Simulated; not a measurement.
# A Mg vacancy in chalcopyrite MgSiP2, 63 atoms, charge −2

All numbers below come from an electronic-structure code, DFT, PBEsol, PAW, plane waves.

Command:

```sh
dft run in.yaml --threads 8 --pin off --max-ram 118750MiB --runs-dir r --events-out ev --progress --plain --backend cuda --devices 0, --max-vram 170GiB
```

The input less its lattice and atoms:

```yaml
crystal:
  symmetry: { detect: false }
kpoints:
  mp_grid: { grid: [1, 1, 1], shift: [0.25, 0.25, 0.25] }
hamiltonian:
  xc: pbesol
total_charge: -2
scf:
  occupations: { method: fermi_dirac, width: 0.01 }
relax:
  f_tol: 0.03
  max_steps: 80
  escape_saddle: false
  adjacent_minimum: "off"
output:
  forces: true
  eigenvalues: true
  populations: true
  charged_corrections: { epsilon: 10 }
```

Start:

```
Mg Si P
1.0
    11.46590   -0.00007   -0.00001
    -0.00007   11.46590   -0.00001
    -0.00001   -0.00001   10.08222
Mg Si P
15 16 32
Direct
  0.00281 0.99987 0.99840
  0.99852 0.49899 0.00053
  0.49965 0.00029 0.99984
  0.50223 0.49937 0.00091
  0.99987 0.25390 0.24771
  0.99882 0.75027 0.24735
  0.49884 0.75071 0.25487
  0.25054 0.00223 0.75195
  0.25200 0.50163 0.74832
  0.74889 0.00159 0.74906
  0.74916 0.49971 0.74921
  0.24921 0.24916 0.50061
  0.25365 0.75046 0.50067
  0.75299 0.24815 0.49962
  0.75024 0.75162 0.49742
  0.00081 0.00173 0.49634
  0.99711 0.49841 0.50152
  0.50094 0.00159 0.49618
  0.50301 0.49978 0.50052
  0.24678 0.99695 0.24943
  0.25241 0.50193 0.25292
  0.75342 0.99835 0.25023
  0.75050 0.49881 0.24833
  0.25031 0.25172 0.00222
  0.25090 0.75139 0.00519
  0.75162 0.24607 0.00038
  0.75215 0.75191 0.99951
  0.00173 0.24909 0.75436
  0.00153 0.75059 0.75112
  0.50067 0.24954 0.74606
  0.50141 0.74994 0.74687
  0.14430 0.12461 0.12419
  0.14441 0.62689 0.12250
  0.64834 0.12535 0.12349
  0.64716 0.62712 0.12740
  0.10620 0.12515 0.62613
  0.10208 0.62330 0.62350
  0.60359 0.12800 0.62337
  0.60496 0.62225 0.62551
  0.35026 0.37172 0.12454
  0.35237 0.87659 0.12432
  0.85138 0.37661 0.12482
  0.85488 0.87274 0.12329
  0.37513 0.10109 0.37351
  0.37708 0.60522 0.37719
  0.87411 0.10701 0.37562
  0.87355 0.60201 0.37678
  0.12498 0.39828 0.37610
  0.12412 0.89587 0.37447
  0.62868 0.39681 0.37499
  0.62409 0.89598 0.37448
  0.13028 0.35082 0.87304
  0.12671 0.85252 0.87454
  0.62753 0.35352 0.87379
  0.62300 0.85337 0.87483
  0.39517 0.37106 0.62326
  0.39967 0.87314 0.62278
  0.89680 0.37589 0.62580
  0.89628 0.87393 0.62404
  0.37619 0.14789 0.87491
  0.37231 0.64602 0.87510
  0.87618 0.14540 0.87484
  0.87553 0.64568 0.87829
```

Steps:

| step | energy less the first (eV) | largest force component (eV/Å) |
| --- | --- | --- |
| start | 0.000 | 0.945 |
| 1 | -0.780 | 0.442 |
| 2 | -0.901 | 0.162 |
| 3 | -0.906 | 0.153 |
| 4 | -0.928 | 0.032 |
| 5 | -0.929 | 0.009 |

A structure on the way, about -0.78 eV from the start:

```xyz
63
Lattice="11.4659 -0.0001 0.0000 -0.0001 11.4659 0.0000 0.0000 0.0000 10.0822" Properties=species:S:1:pos:R:3 pbc="T T T"
Mg    0.0209    0.0146   10.0728
Mg    0.0006    5.7192   10.0807
Mg    5.7489    0.0570    0.0676
Mg    5.7318    5.6603    0.0708
Mg    0.0060    2.8846    2.5054
Mg   11.4631    8.5816    2.5155
Mg    5.7280    8.6024    2.5384
Mg    2.9006    0.0271    7.5444
Mg    2.8885    5.7247    7.5849
Mg    8.5754    0.0266    7.5864
Mg    8.5785    5.7130    7.5279
Mg    2.9197    2.8452    4.9841
Mg    2.8950    8.5979    5.0512
Mg    8.5553    2.8660    4.9746
Mg    8.5885    8.5956    5.0161
Si    0.0175    0.0061    5.0212
Si   11.4514    5.7243    5.0384
Si    5.7050    0.0452    4.9665
Si    5.7834    5.6991    4.9754
Si    2.8840    0.0036    2.5667
Si    2.8960    5.7007    2.4908
Si    8.6006    0.0272    2.4637
Si    8.5679    5.7014    2.5476
Si    2.9088    2.9172    0.0712
Si    2.8767    8.5998    0.0178
Si    8.5756    2.8239    0.0495
Si    8.6074    8.6133    0.0089
Si    0.0226    2.8702    7.5704
Si    0.0149    8.6068    7.5591
Si    5.7311    2.8684    7.5440
Si    5.7482    8.6012    7.5642
P     1.6922    1.4291    1.2753
P     1.6715    7.1813    1.2557
P     7.3445    1.5222    1.3537
P     7.4155    7.1678    1.2787
P     1.2179    1.4472    6.2831
P     1.1915    7.1474    6.2992
P     6.9032    1.4397    6.2879
P     6.8953    7.1426    6.2882
P     4.1442    4.2044    1.3695
P     4.0369   10.0417    1.2637
P     9.7737    4.3128    1.2683
P     9.8164   10.0168    1.2551
P     4.3723    1.2665    3.6726
P     4.3006    6.9089    3.7655
P    10.0270    1.1851    3.7739
P    10.0379    6.9178    3.7667
P     1.4445    4.5536    3.7856
P     1.4244   10.2545    3.7719
P     7.0947    4.4502    3.6626
P     7.1714   10.3020    3.7601
P     1.4590    4.0235    8.8418
P     1.4544    9.7970    8.8006
P     7.1824    4.0417    8.8221
P     7.1416    9.8075    8.8507
P     4.5570    4.2978    6.2812
P     4.5951   10.0339    6.2927
P    10.2719    4.2812    6.2740
P    10.2659   10.0388    6.3049
P     4.3101    1.6969    8.8486
P     4.3179    7.3891    8.8505
P    10.0392    1.7126    8.8307
P    10.0252    7.4133    8.8239
```

End:

```
Mg Si P
1.0
    11.46590   -0.00007   -0.00001
    -0.00007   11.46590   -0.00001
    -0.00001   -0.00001   10.08222
Mg Si P
15 16 32
Direct
  0.00150 0.99968 0.99903
  0.99917 0.50050 0.99837
  0.50255 0.01093 0.01790
  0.49822 0.48970 0.01477
  0.00050 0.24928 0.24987
  0.99995 0.74943 0.25046
  0.49984 0.74931 0.25009
  0.25265 0.00221 0.75002
  0.25227 0.49759 0.75060
  0.74793 0.00153 0.75153
  0.74828 0.49741 0.74708
  0.26042 0.24746 0.48375
  0.24952 0.74886 0.50202
  0.73919 0.25103 0.48236
  0.75038 0.75052 0.50091
  0.00224 0.00130 0.50069
  0.99887 0.49855 0.49978
  0.49797 0.00150 0.49371
  0.50306 0.49830 0.49310
  0.25357 0.00115 0.25439
  0.25137 0.49799 0.24569
  0.75004 0.00267 0.24538
  0.74735 0.49847 0.25329
  0.25310 0.25369 0.00644
  0.25191 0.74903 0.99926
  0.75013 0.24789 0.00509
  0.74919 0.75147 0.99906
  0.00111 0.25048 0.74732
  0.00042 0.75011 0.74973
  0.50109 0.25013 0.74958
  0.50060 0.75036 0.75196
  0.14769 0.12336 0.12563
  0.14589 0.62557 0.12383
  0.64409 0.13894 0.14475
  0.64762 0.62512 0.12474
  0.10860 0.12784 0.62091
  0.10314 0.62245 0.62678
  0.60341 0.12429 0.62248
  0.60315 0.62507 0.62336
  0.35907 0.36338 0.14501
  0.35323 0.87469 0.12514
  0.85488 0.37668 0.12561
  0.85514 0.87444 0.12372
  0.38816 0.10790 0.35569
  0.37285 0.60393 0.37489
  0.87579 0.10231 0.37483
  0.87468 0.60379 0.37555
  0.12536 0.39738 0.37473
  0.12533 0.89554 0.37609
  0.61151 0.39093 0.35415
  0.62732 0.89623 0.37392
  0.12524 0.35336 0.87614
  0.12710 0.85328 0.87288
  0.62605 0.35290 0.87671
  0.62134 0.85797 0.88019
  0.39799 0.37494 0.62254
  0.39723 0.87502 0.62455
  0.89276 0.37061 0.61925
  0.89716 0.87698 0.62703
  0.37607 0.14788 0.87801
  0.37857 0.64266 0.87902
  0.87630 0.14686 0.87538
  0.87296 0.64677 0.87236
```

The run converged.

Time: 4.2 s of wall time on one NVIDIA GB200 with 8 processor threads, on a host shared with other runs; peak host memory 1.8 GiB.

How much energy did the relaxation gain, and which atom moved most?

0.93 eV in 5 steps, from a start with small random displacements; atom 50 (P) moved 0.30 Å, the median atom 0.05 Å (drift of the whole cell removed).
